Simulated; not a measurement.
# Ir(111) / 1 layer Os(0001) / Ir(111): resistance against film thickness

Wanted: interface resistance and thickness dependence for Ir(111) / 1 layer Os(0001) / Ir(111).

Main program and level: unnamed code; plane-wave DFT, LDA, PAW files; ballistic transport by layer matching (Landauer), zero bias; PAW set soft_1.

### Step 1. The structure

The cell holds 9 atoms: 8 Ir and 1 Os. Cell: a = 2.715 Å, b = 2.715 Å, c = 19.924 Å, α = 90.0°, β = 90.0°, γ = 120.0°. It derives from Ir and Os. Regions: lead, 8 atoms (8 Ir); films, 1 atom (1 Os). The structure is stacked along c, and the current runs across the ab planes.

### Step 2. With 1 layer

The film is laid into the lead at the lead's in-plane lattice, and the cell closes on the lead's own image. The mesh across the current, 30×30, is finer than the density's, because channels open and close sharply across the zone. Energies from -1 to 1 eV in steps of 0.036 eV cover the slope of the Fermi function at 300 K, so the program can form a conductance.

input.yaml reads:

```yaml
crystal:
  lattice:
    - [2.7148657757, 0.0, 0.0]
    - [-1.3574328878, 2.3511427296, 0.0]
    - [0.0, 0.0, 19.9239915202]
  atoms:
    - { symbol: Ir, position: [0.0, 0.0, 0.055628377] }
    - { symbol: Ir, position: [0.3333333333, 0.6666666667, 0.166885131] }
    - { symbol: Ir, position: [0.6666666667, 0.3333333333, 0.278141885] }
    - { symbol: Ir, position: [0.0, 0.0, 0.389398639] }
    - { symbol: Os, position: [0.3333333333, 0.6666666667, 0.5] }
    - { symbol: Ir, position: [0.6666666667, 0.3333333333, 0.610601361] }
    - { symbol: Ir, position: [0.0, 0.0, 0.721858115] }
    - { symbol: Ir, position: [0.3333333333, 0.6666666667, 0.833114869] }
    - { symbol: Ir, position: [0.6666666667, 0.3333333333, 0.944371623] }
kpoints:
  mp_grid: { grid: [16, 16, 2] }
hamiltonian:
  xc: lda
  pseudopotentials: { kind: paw, paw: { folder: soft_1 }, xc_functional: pbe }
scf:
  occupations: { method: fermi_dirac, width: 0.1 }
output:
  transmission: { leads: [[0, 1]], kmesh: [30, 30], e_range: [-1.0, 1.0], de: 0.036 }
  write_potential: true
  write_density: true
  volumetric_format: npy
  elf: true
```

On the command line:

```sh
> dft run input.yaml --threads 4 --pin off --max-ram 8192MiB --backend cpu --events-out ev --progress --plain --runs-dir out
```

Numbers of over 12 decimals in the logs are rounded to 6 here.

Output:

```text
Engine: dft, aarch64-unknown-linux-gnu
Pseudopotentials: kind: paw
Pseudopotential: Ir, paw, valence charge 17, recommended cutoff 420 eV (normal), soft_1/Ir.paw
Pseudopotential: Os, paw, valence charge 16, recommended cutoff 420 eV (normal), soft_1/Os.paw
Functional definition: SPW92
  exchange = slater_x
  correlation = pw_c
Crystal: 9 atoms, lattice volume = 127.176 Å³
Basis set: ecut = 420 eV, 2509 PW (Γ)
Bands: 92, of which v1, the nominal top of the filled ones, is band 76 counted from 1 (75 counted from 0)
Symmetry: 12 space group operations
Space group: P-3m1 (ITA 164), of the structure as read, at distance tolerance 5.0e-5 Å
k-points: 60 of 512
Non-local potential: Ir, projectors of the file, l = 0: 3, l = 1: 2, l = 2: 2, l = 3: 1
Non-local potential: Os, projectors of the file, l = 0: 3, l = 1: 2, l = 2: 2, l = 3: 1
PAW form: soft (Blöchl's): semilocal exchange-correlation on the pseudo side does not see the compensation charge
PAW frozen core: Ir, regenerated for the run's functional, and the local potential with it (the file was generated under x = pbe(κ = 0.804, μ = 0.219515), c = pbe(β = 0.066725))
PAW frozen core: Os, regenerated for the run's functional, and the local potential with it (the file was generated under x = pbe(κ = 0.804, μ = 0.219515), c = pbe(β = 0.066725))
PAW one-centre angular grid: Ir, 590 points (default); XC on 64 Gauss nodes
PAW one-centre angular grid: Os, 590 points (default); XC on 64 Gauss nodes
Initial density: superposition of atomic densities (chi_scale 0.1, normalization cell)
Initial wavefunctions: pseudopotential atomic-orbital guess
Functional: x = slater, c = lda
SCF iter   1: F=—  HF=-104436.941064 eV  |F-HF|=—  |Δ(HF+E_count)|=         —  Δρ=5.19e-2  dr2=4.50e0  ethr=3.10e-3  ⟨swp⟩=5.4  Hψ=17898  notcnv=0  defer=32
preconditioner: auto → Kerker (q_TF=auto, 2.811 Å⁻¹)  [metal: Δε(μ)=0.008 eV  Ē_g=7.249 eV  σ=0.100 eV  W_gap=0.02  n_scr=46 (ndim 8)  ℏωp=29.5 eV  f_vac=0.000  D(μ)=8.36/eV (n_scr^D=98)]
SCF iter   2: F=—  HF=-104436.221931 eV  |F-HF|=—  |Δ(HF+E_count)|=   7.19e-1  Δρ=2.78e-2  dr2=1.68e0  ethr=2.96e-3  ⟨swp⟩=2.0  Hψ=6881  notcnv=0  defer=127
SCF iter   3: F=—  HF=-104435.955318 eV  |F-HF|=—  |Δ(HF+E_count)|=   2.67e-1  Δρ=3.07e-3  dr2=8.50e-2  ethr=1.10e-3  ⟨swp⟩=2.0  Hψ=8348  notcnv=0  defer=127
SCF iter   4: F=—  HF=-104435.953371 eV  |F-HF|=—  |Δ(HF+E_count)|=   1.95e-3  Δρ=6.89e-4  dr2=1.18e-2  ethr=5.59e-5  ⟨swp⟩=1.0  Hψ=5733  notcnv=0  defer=127
SCF iter   5: F=—  HF=-104435.953288 eV  |F-HF|=—  |Δ(HF+E_count)|=   8.32e-5  Δρ=3.36e-4  dr2=1.35e-4  ethr=7.76e-6  ⟨swp⟩=1.0  Hψ=5393  notcnv=0  defer=127
SCF iter   6: F=—  HF=-104435.953266 eV  |F-HF|=—  |Δ(HF+E_count)|=   2.27e-5  Δρ=4.13e-5  dr2=2.31e-5  ethr=8.85e-8  ⟨swp⟩=2.0  Hψ=7804  notcnv=0  defer=127
SCF iter   7: F=—  HF=-104435.953247 eV  |F-HF|=—  |Δ(HF+E_count)|=   1.84e-5  Δρ=1.01e-5  dr2=7.65e-7  ethr=1.52e-8  ⟨swp⟩=1.0  Hψ=5494  notcnv=0  defer=127
SCF iter   8: F=—  HF=-104435.953247 eV  |F-HF|=—  |Δ(HF+E_count)|=   5.26e-8  Δρ=2.35e-6  dr2=1.35e-7  ethr=6.58e-11  ⟨swp⟩=6.5  Hψ=12324  notcnv=0
SCF iter   9: F=-104435.953247 eV  HF=-104435.953247 eV  |F-HF|=2.75e-9  |Δ(HF+E_count)|=   4.44e-9  Δρ=6.85e-7  dr2=2.98e-9  ethr=6.58e-11  ⟨swp⟩=2.0  Hψ=7042  notcnv=0
SCF 1 converged in 9 iterations: F = -104435.953247 eV  dr2 = 2.98e-9
  greatest PAW one-centre occupation: 1.000 electrons in one spin orbital (limit 2), on the Ir atom at site 5 (counted from 0), in its partial waves of l = 0
transmission: 328 of 3276 steps passed
transmission: 656 of 3276 steps passed
[...]
transmission: 3276 of 3276 steps passed
SCF converged after 9 iterations
Free energy (F): -104435.953247 eV
Harris-Foulkes:  -104435.953247 eV  (|F-HF|=2.75e-9)
Internal energy: -104435.674168 eV  (E = F + TS)
E sigma→0 (E₀):  -104435.813708 eV
Entropy (-TS):   -0.279079 eV (-31.009 meV/atom)
Fermi energy:    25.452156 eV
--- Per-component energies (eV) ---
  E_band       = -784.036130
  E_kinetic    = 4818.514926
  E_local      = -9788.045553  (includes V_loc(G=0)·N_el)
  E_nonlocal   = 1777.580005
  E_hartree    = 3628.954823
  E_xc         = -2068.074752
  E_vxc        = -2302.685332  (∫ρ·V_xc dr)
  E_paw        = -80734.721724  (= ΣΔE_a)
  E_vpaw       = -2547.313462  (= ΣTr[D̂ρ^β])
  E_aug_tail   = 0.003046  (compensation charges beyond the density's cutoff)
  E_ewald      = -22073.541229
  E_core_change = 3.656288  (= ΣΔE_core)
  E_smearing   = -0.279079  (= −TS)
  E_closure    = 0.000000  (closes the sum)
  Σ components = -104435.953247   (vs F -104435.953247, Δ=0.00e0)
--- Band table (eV; the first three rows and the last of 60) ---
  k-point 0: bands = [... 72 lower, 24.2021, 24.2021, 24.2254, 24.2625, 24.2625, 24.3069, 24.3183, 24.3183, ... 12 higher]
  k-point 1: bands = [... 72 lower, 24.1144, 24.1752, 24.1752, 24.2420, 24.2420, 24.5010, 24.5010, 24.6698, ... 12 higher]
  k-point 2: bands = [... 72 lower, 23.8625, 23.8780, 23.9934, 23.9969, 24.2523, 24.3328, 24.5037, 24.5425, ... 12 higher]
  k-point 59: bands = [... 72 lower, 25.3655, 25.5193, 25.8718, 25.8946, 25.9421, 26.0165, 26.1580, 26.3131, ... 12 higher]
--- Transmission ---
  basis      : 55 plane waves across, 36 finite elements along
  points     : 91, standing for a mesh of 30 x 30
  filling    : by the input's occupations and mesh, since the crystals that have channels conduct as metals do. If one of these is a semiconductor, that mesh has misplaced its level
  energies   : 56 from -1.000000 to 0.980000 eV about the Fermi level, 0.036000 eV apart; the leads are filled to 0.000000 eV, and channels, transmission and decay are at 0.008000 eV
  crystal 0  : Ir1, at the sites [0, 1], period 2.2167 Å, over 17.73 Å; its Hamiltonian steps by up to 6.2 meV
    offset         : up to 0.0000 Å between an atom of the period and one for which it stands
    filled         : 3.3 meV over the level at which it is neutral
    channels       : 1.588889e0 a spin
    conductance    : 1.9412e15 S/m² at 300 K; may be off by some 0.0 % by where its bands' edges are placed, 6.0 % from the k-mesh, 0.0 % from the distance to neutral
    slowest decay  : 0.0110 /Å at (0.3333, 0.3333)
  junction   : crystal 0 to crystal 0, 0.70 to 18.41 Å
    transmission   : 1.177167e0 a spin
    conductance    : 1.4235e15 S/m² at 300 K (1.3038e15 on every other point, 1.4201e15 on every other energy)
    error estimate : 0.2 % from the energy spacing and 0.8 % from band edges of the leads and from resonances (wavevectors taken as independent; lower de), 5.3 % from the k-mesh, 2.2 % from the steps of its leads' Hamiltonians or their offsets (lay more layers), 0.0 % from the distance to neutral
    resistance     : 1.8744e-4 Ω µm² beyond half of each lead's own
```

Run time: 1.7 min. Hardware: 4 threads of Arm Neoverse V1, shared host; peak memory 0.82 GiB; 6.1 min of CPU time.

The column dr2 measures how far the density is from self-consistency, as an energy; F and HF (Harris–Foulkes) agree once it is small.

Numbers from this step:

```
free energy                                                                : -104435.9532 eV
energy at zero smearing                                                    : -104435.8137 eV
Fermi energy                                                               : 25.45 eV
cell area                                                                  : 6.383 Å²
step of the lead's potential                                               : 6.2 meV
ballistic conductance of the lead                                          : 1.94e15 S/m²
estimated errors of the lead's conductance                                 : 0, 6, 0 % (band edges, k-mesh, distance from neutral)
lead conductance per cell                                                  : 1.599 G₀
conductance of the junction                                                : 1.42e15 S/m²
junction conductance per cell                                              : 1.173 G₀
estimated errors of the junction's conductance                             : 0.2, 0.8, 5.3, 2.2, 0 % (energy step, band edges, k-mesh, leads' steps, distance from neutral)
area resistance that the stack adds (contact term taken off, spin by spin) : 0.1874 fΩ m²
```

Per spin. Table of transmission, zone mean by energy, zero at the Fermi level:

```tsv
energy (eV)	transmission, zone mean
-1.000	1.18
-0.964	1.16
-0.892	1.12
-0.856	1.10
-0.784	1.07
-0.748	1.07
-0.676	1.10
-0.640	1.12
-0.568	1.13
-0.532	1.14
-0.460	1.12
-0.424	1.11
-0.352	1.09
-0.316	1.08
-0.244	1.10
-0.208	1.11
-0.136	1.15
-0.100	1.16
-0.028	1.18
0.008	1.18
0.080	1.17
0.116	1.19
0.188	1.19
0.224	1.17
0.296	1.20
0.332	1.21
0.404	1.22
0.440	1.23
0.512	1.26
0.548	1.27
0.584	1.30
0.620	1.30
0.656	1.27
0.728	1.22
0.764	1.21
0.836	1.12
0.872	1.10
0.944	1.03
0.980	1.01
```

Per spin. The open channels, zone mean, lead by energy, zero at the Fermi level:

```tsv
energy (eV)	open channels, zone mean, lead
-1.000	1.56
-0.964	1.51
-0.892	1.48
-0.856	1.47
-0.784	1.46
-0.748	1.51
-0.676	1.53
-0.640	1.54
-0.568	1.54
-0.532	1.59
-0.460	1.51
-0.424	1.46
-0.352	1.45
-0.316	1.49
-0.244	1.51
-0.208	1.58
-0.136	1.57
-0.100	1.60
-0.028	1.59
0.008	1.59
0.080	1.63
0.116	1.66
0.188	1.65
0.224	1.63
0.296	1.68
0.332	1.71
0.404	1.79
0.440	1.80
0.512	1.90
0.548	1.93
0.620	2.05
0.656	2.05
0.728	1.92
0.764	1.98
0.836	1.84
0.872	1.84
0.944	1.64
0.980	1.55
```

Transmission over k1 and k2. At 0.0080 eV from the Fermi level.

Values, 12 rows by 16 columns, each cell a mean:
```
1.55 1.32 1.23 1.04 0.99 0.99 1.15 1.26 1.62 1.21 0.40 0.47 0.85 0.77 0.28 0.80
0.90 1.23 1.32 1.24 1.40 1.38 1.30 1.22 1.24 1.26 0.72 0.48 0.60 0.48 0.46 0.54
0.98 1.02 1.35 1.51 1.61 1.36 1.29 1.58 1.60 1.26 1.16 0.98 0.92 0.71 0.62 0.90
0.96 1.00 1.56 1.27 1.66 1.69 1.61 1.65 1.74 1.40 1.31 1.33 0.99 0.83 0.22 0.53
0.96 1.17 1.38 1.22 1.47 1.59 1.47 1.41 1.47 1.59 1.35 1.29 1.33 1.09 0.82 0.80
1.69 1.28 1.30 1.51 1.76 1.62 1.44 1.24 1.23 1.41 1.59 1.71 1.55 1.31 1.16 1.78
1.53 1.24 1.26 1.27 1.48 1.57 1.57 1.41 1.27 1.34 1.51 1.66 1.52 1.33 1.23 1.27
0.66 0.34 0.77 1.04 1.36 1.22 1.34 1.63 1.53 1.51 1.56 1.64 1.23 1.17 1.45 1.03
0.94 0.48 0.48 0.92 0.99 1.30 1.32 1.57 1.78 1.58 1.51 1.72 1.61 1.26 1.43 0.99
0.92 0.80 0.53 0.68 0.87 0.94 1.16 1.27 1.46 1.30 1.06 1.18 1.42 1.34 1.19 1.02
0.72 0.19 0.46 0.70 0.44 0.24 0.82 1.21 1.28 1.28 1.45 1.47 1.28 1.22 1.21 1.28
1.67 0.83 0.63 0.92 0.90 0.65 0.71 1.72 1.72 1.23 0.88 0.98 0.99 0.98 0.99 1.76
```
Columns: k1 (b1) from -0.5 to 0.467; rows upwards: k2 (b2) from -0.5 to 0.467.

Open channels over k1 and k2. At 0.0080 eV from the Fermi level.

Values, 12 rows by 16 columns, each cell a mean:
```
1.80 1.48 1.73 1.23 1.00 1.00 1.57 1.60 1.80 1.48 0.80 0.77 1.00 1.00 0.67 1.12
1.40 1.77 2.40 1.73 2.01 1.80 1.89 1.81 2.23 1.80 1.25 0.85 1.21 0.84 1.04 0.91
1.00 1.16 1.81 2.00 2.00 2.00 2.00 2.00 2.00 1.79 1.35 1.00 1.00 1.05 1.16 1.00
1.00 1.00 2.13 1.84 2.00 2.00 2.00 2.00 2.00 2.00 1.83 1.59 1.00 1.00 0.55 0.81
1.51 1.59 1.92 1.92 2.00 2.00 2.00 2.00 2.00 2.00 2.00 1.89 1.77 1.59 1.41 1.20
1.91 1.61 2.27 2.00 2.00 2.00 2.00 2.00 2.00 2.00 2.00 2.00 1.96 2.04 1.79 2.00
1.80 1.48 1.87 1.79 2.00 2.00 2.00 2.00 2.00 2.00 2.00 2.00 2.00 1.95 1.81 1.60
1.21 0.63 1.33 1.20 1.79 1.79 2.00 2.00 2.00 2.00 2.00 2.00 2.00 1.68 1.84 1.20
1.00 0.84 1.05 1.00 1.00 1.53 1.92 2.00 2.00 2.00 2.00 2.00 2.00 1.89 1.72 1.00
1.00 1.00 0.97 0.92 1.00 1.00 1.57 1.81 2.00 2.00 1.65 1.71 2.00 1.95 1.69 1.19
1.32 0.55 1.13 1.11 1.03 0.60 1.41 1.60 2.12 1.77 1.83 1.80 1.51 1.91 1.97 1.60
1.91 1.19 1.19 1.00 1.00 0.95 1.23 2.00 1.91 1.61 1.29 1.00 1.00 1.24 1.47 2.00
```
Columns: k1 (b1) from -0.5 to 0.467; rows upwards: k2 (b2) from -0.5 to 0.467.

ELF in the ca plane at fractional y = 0.667, with atoms of Ir and Os within 0.2 Å of it. It is the smooth field of the valence electrons, not physical close to the nuclei.

Ten even steps from '0' (0.16) to '9' (0.58), each cell a mean:
```
56522233322366433346633334333356533346642233
56522233322366433346533334433356533346642233
44333355433344323234333345433334423234433345
32233699843323211123233489953323321123233489
33333887952333200023332698972333210023332498
23333887952333200023332697972333210023332497
33233799843323211123333599953333211123233489
44333356433234322234333346523334322234433346
```
Columns run along c (16.0 Å, from fractional 0.04 to 0.85 of the cell), rows up along a (2.7 Å). Atoms in or near the plane, at fractional coordinates: Ir at (0.17, 0.33), Os at (0.50, 0.33), Ir at (0.83, 0.33).

Electrostatic potential energy in the ca plane at fractional y = 0.667, with atoms of Ir and Os within 0.2 Å of it. With pseudopotentials it is smooth inside the atoms' cores, unlike the true potential.

Ten even steps from '0' (-49 eV) to '9' (27 eV), each cell a mean:
```
55799999999865689865689999999865689875589999
55799999999865689865689998999865689875589999
77899866799877799977799876689987799987789976
99998521379998999999999631269998999999999741
99998300159999999999998400038999999999999610
99998300159999999999998400038999999999999610
99998511379999999999999621258999999999999731
77899865789987899987899865689987799987789975
```
Columns run along c (16.0 Å, from fractional 0.04 to 0.85 of the cell; values clipped at the 3rd and 97th percentile), rows up along a (2.7 Å). Atoms in or near the plane, at fractional coordinates: Ir at (0.17, 0.33), Os at (0.50, 0.33), Ir at (0.83, 0.33).

Valence density in the ca plane at fractional y = 0.667, with atoms of Ir and Os within 0.2 Å of it. It is the smooth field of the valence electrons, not physical close to the nuclei.

Ten even steps from '0' (0.2 e/Å³) to '9' (9.0 e/Å³), each cell a mean:
```
11100000000011100012100000000011100011100000
11100000000012100011100000000012100011100000
01000011000001000001000011100001000001000001
00000155300000000000000135410000000000000025
00000499610000000000000268720000000000000159
00000499610000000000000268720000000000000159
00000256410000000000000145410000000000000036
00000011100000000001000011100000000001000001
```
Columns run along c (16.0 Å, from fractional 0.04 to 0.85 of the cell), rows up along a (2.7 Å). Atoms in or near the plane, at fractional coordinates: Ir at (0.17, 0.33), Os at (0.50, 0.33), Ir at (0.83, 0.33).

The lead's potential steps by 6.2 meV from period to period, small in itself. The program estimates the junction's conductance to 5.3 % from the k-mesh, 0 % from the leads' distance from neutral and 2.2 % from their steps.

By hand: 1/G − 1/G_lead = 1/1.423 − 1/1.941 = 0.187 fΩ m² with G in 10¹⁵ S/m².

### Step 3. With 3 layers, k-mesh 16×16×1, film layers 3

The stack now holds 3 film layers; the k-mesh follows the cell, and the energies span -0.27 to 0.27 eV.

System of this step: Ir(111) / 3 layers Os(0001) / Ir(111). The cell holds 11 atoms: 8 Ir and 3 Os. Cell: a = 2.715 Å, b = 2.715 Å, c = 24.305 Å, α = 90.0°, β = 90.0°, γ = 120.0°. It derives from Ir and Os. Regions: lead, 8 atoms (8 Ir); films, 3 atoms (3 Os). The structure is stacked along c, and the current runs across the ab planes.

input.yaml reads:

```yaml
crystal:
  lattice:
    - [2.7148657757, 0.0, 0.0]
    - [-1.3574328878, 2.3511427296, 0.0]
    - [0.0, 0.0, 24.3051165842]
  atoms:
    - { symbol: Ir, position: [0.0, 0.0, 0.0456010695] }
    - { symbol: Ir, position: [0.3333333333, 0.6666666667, 0.1368032086] }
    - { symbol: Ir, position: [0.6666666667, 0.3333333333, 0.2280053477] }
    - { symbol: Ir, position: [0.0, 0.0, 0.3192074868] }
    - { symbol: Os, position: [0.3333333333, 0.6666666667, 0.4098723709] }
    - { symbol: Os, position: [0.6666666667, 0.3333333333, 0.5] }
    - { symbol: Os, position: [0.3333333333, 0.6666666667, 0.5901276291] }
    - { symbol: Ir, position: [0.6666666667, 0.3333333333, 0.6807925132] }
    - { symbol: Ir, position: [0.0, 0.0, 0.7719946523] }
    - { symbol: Ir, position: [0.3333333333, 0.6666666667, 0.8631967914] }
    - { symbol: Ir, position: [0.6666666667, 0.3333333333, 0.9543989305] }
kpoints:
  mp_grid: { grid: [16, 16, 1] }
hamiltonian:
  xc: lda
  pseudopotentials: { kind: paw, paw: { folder: soft_1 }, xc_functional: pbe }
scf:
  occupations: { method: fermi_dirac, width: 0.1 }
output:
  transmission:
    leads: [[0, 1]]
    kmesh: [30, 30]
    e_range: [-0.27, 0.27]
    de: 0.036
  write_potential: true
  write_density: true
  volumetric_format: npy
```

Output:

```text
[...]
Crystal: 11 atoms, lattice volume = 155.140 Å³
Basis set: ecut = 420 eV, 3087 PW (Γ)
Bands: 111, of which v1, the nominal top of the filled ones, is band 92 counted from 1 (91 counted from 0)
Symmetry: 6 space group operations
[...]
k-points: 30 of 256 (time reversal used)
[...]
--- Transmission ---
  basis      : 55 plane waves across, 45 finite elements along
  points     : 91, standing for a mesh of 30 x 30
[...]
filled         : 1.7 meV over the level at which it is neutral
    channels       : 1.582222e0 a spin
[...]
slowest decay  : 0.0632 /Å at (0.4000, 0.1667)
  junction   : crystal 0 to crystal 0, 0.70 to 22.79 Å
    transmission   : 8.509905e-1 a spin
[...]
resistance     : 4.5931e-4 Ω µm² beyond half of each lead's own
[key lines of the parts left out:]
SCF converged after 9 iterations
Free energy (F): -126674.969345 eV
Fermi energy:    25.499108 eV
```

Run time: 63 s. Hardware: 4 threads; peak memory 0.84 GiB.

This step gave:

```yaml
free_energy: -126674.9693 eV
energy_at_zero_smearing: -126674.8076 eV
fermi_energy: 25.50 eV
step_of_the_lead_s_potential: 4.6 meV
estimated_errors_of_the_lead_s_conductance: 0, 6.1, 0 % (band edges, k-mesh, distance from neutral)
conductance_of_the_junction: 1.03e15 S/m²
junction_conductance_per_cell: 0.8452 G₀
estimated_errors_of_the_junction_s_conductance: 0.2, 0, 5.3, 1.6, 0 % (energy step, band edges, k-mesh, leads' steps, distance from neutral)
area_resistance_that_the_stack_adds_contact_term_taken_off_spin_by_spin: 0.4593 fΩ m²
```

Per spin. Transmission, zone mean against energy, zero at the Fermi level:

```tsv
energy (eV)	transmission, zone mean
-0.270	0.825
-0.234	0.823
-0.198	0.828
-0.162	0.834
-0.126	0.837
-0.090	0.824
-0.054	0.835
-0.018	0.843
0.018	0.851
0.054	0.858
0.090	0.853
0.126	0.854
0.162	0.850
0.198	0.840
0.234	0.844
0.270	0.845
```

The conductance of the junction is 1.0e15 S/m², 28 % under the 1.4e15 S/m² of the last finished run.

(Part 1 of 2 ends here.)

[Logs are printed without paths, hosts, clocks, repeated set-up lines and the standing remarks that a program may print on its own settings, such as how far it seeks lower states.]

[Hosts, paths, dates, database ids (printed as entryN), source tags and the programs' standing remarks are cut or masked in the printed files.]
